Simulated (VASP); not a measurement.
Here is a VASP 6.6.1 calculation.

Contents of INCAR:

```
ALGO     = Normal         # electronic algorithm
AMIX     = 0.2          
AMIX_MAG = 0.8          
BMIX     = 1E-4         
BMIX_MAG = 1E-4         
EDIFF    = 1E-6           # SCF threshold, eV
EDIFFG   = -0.01          # ionic threshold
ENCUT    = 600            # plane-wave cutoff, eV
GGA      = CA             # functional
IBRION   = 2              # ionic algorithm
ISIF     = 3              # what is computed and relaxed
ISMEAR   = 0              # smearing method
ISPIN    = 2              # spin polarisation
KPAR     = 4            
LASPH    = T              # aspherical terms in the spheres
LATTICE_CONSTRAINTS= .TRUE. .TRUE. .FALSE.
LCHARG   = F              # write CHGCAR
LMAXMIX  = 4              # l up to which the mixer works
LORBIT   = 11             # projections on sites
LREAL    = F              # projectors in reciprocal space
LWAVE    = F              # write WAVECAR
MAGMOM   = 0 0 0 0 0 0 3 3 # initial moments
NELM     = 150            # most SCF steps
NSW      = 90             # ionic steps
PREC     = Accurate       # precision mode
SIGMA    = 0.03           # smearing width, eV
```

File KPOINTS:

```
k-points
0
Gamma
  6 6 1
```

Contents of POSCAR:

```
CrI3
1.0
    6.8323803600      0.0000000000      0.0000000000
   -3.4161901800      5.9170149600      0.0000000000
    0.0000000000      0.0000000000     21.0988010100
I Cr
6 2
Direct
    0.0000000000      0.3333333300      0.4265645200
    0.6666666700      0.6666666700      0.4265645200
    0.3333333300      0.0000000000      0.4265645200
    0.3333333300      0.3333333300      0.5734354800
    0.6666666700      0.0000000000      0.5734354800
    0.0000000000      0.6666666700      0.5734354800
    0.6666666700      0.3333333300      0.5000000000
    0.3333333300      0.6666666700      0.5000000000
```

Potentials or basis: VASP PAW LDA potentials, release 64 (I, Cr_pv).

Command:

```sh
$ cat potpaw_LDA.64/I/POTCAR potpaw_LDA.64/Cr_pv/POTCAR > POTCAR
$ mpirun -np 4 vasp_std > vasp.out
```

Question: Predict the relaxed cell.

Answer: a = 6.686 Å, b = 6.686 Å, c = 21.099 Å, α = 90.00°, β = 90.00°, γ = 120.00°.

Question: Predict the site moments.

Answer: I -0.03; Cr +2.85 μB.

Final structure:
```cif
data_structure
_symmetry_space_group_name_H-M 'P 1'
_symmetry_Int_Tables_number 1
_cell_length_a 6.6861
_cell_length_b 6.6861
_cell_length_c 21.0988
_cell_angle_alpha 90.000
_cell_angle_beta 90.000
_cell_angle_gamma 120.000
_cell_volume 816.85
loop_
_atom_site_label
_atom_site_type_symbol
_atom_site_fract_x
_atom_site_fract_y
_atom_site_fract_z
_atom_site_occupancy
I1 I 0.00000 0.35074 0.42771 1
I2 I 0.64926 0.64926 0.42771 1
I3 I 0.35074 0.00000 0.42771 1
I4 I 0.35074 0.35074 0.57229 1
I5 I 0.64926 0.00000 0.57229 1
I6 I 0.00000 0.64926 0.57229 1
Cr1 Cr 0.66667 0.33333 0.50000 1
Cr2 Cr 0.33333 0.66667 0.50000 1
```

Timing: the LDA cell relaxation behind this (8 atoms in its input) needed 26 min of wall time on 4 MPI ranks of Intel Xeon 6975P-C (Granite Rapids). The host was shared with other jobs.
